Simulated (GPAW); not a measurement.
PdS, 2 atoms in the cell. It takes space group F-43m (No. 216, cubic). Conventional cell: a = 5.922 Å, b = 5.922 Å, c = 5.922 Å, α = 90.00°, β = 90.00°, γ = 90.00°. Pd (site symmetry -43m) is surrounded by 4 S at 2.56 Å. Around S (site symmetry -43m) lie 4 Pd at 2.56 Å. Measurements of this composition are mostly on another form, of space group No. 84.

| Property | Result |
| --- | --- |
| Program | GPAW 26.7.0 |
| Task | single point |
| Functional | LDA |
| Potentials or basis | the program's PAW data sets (release 1.2.1) made for this functional |
| Cutoff | 600 eV |
| Basis | pw |
| k mesh | 8 × 8 × 8 |
| Occupations | fermi-dirac, width 0.05 eV |
| Spin | no spin polarisation |
| Maxiter | 150 |

Potentials or basis: the program's PAW data sets (release 1.2.1) made for this functional, pw.

Launch:

```console
$ OMP_NUM_THREADS=1 python run.py
```

Hardware: 1 thread of Intel(R) Xeon(R) Processor @ 2.70GHz, with other jobs on the host.

**Question.** How long does it take, and how much memory?

**Answer.** Wall time 21 s on 1 thread of Intel(R) Xeon(R) Processor @ 2.70GHz (shared host), peak memory 0.17 GiB. Counts: scf iterations 10, plane waves 1759, bands 22, k points 29.
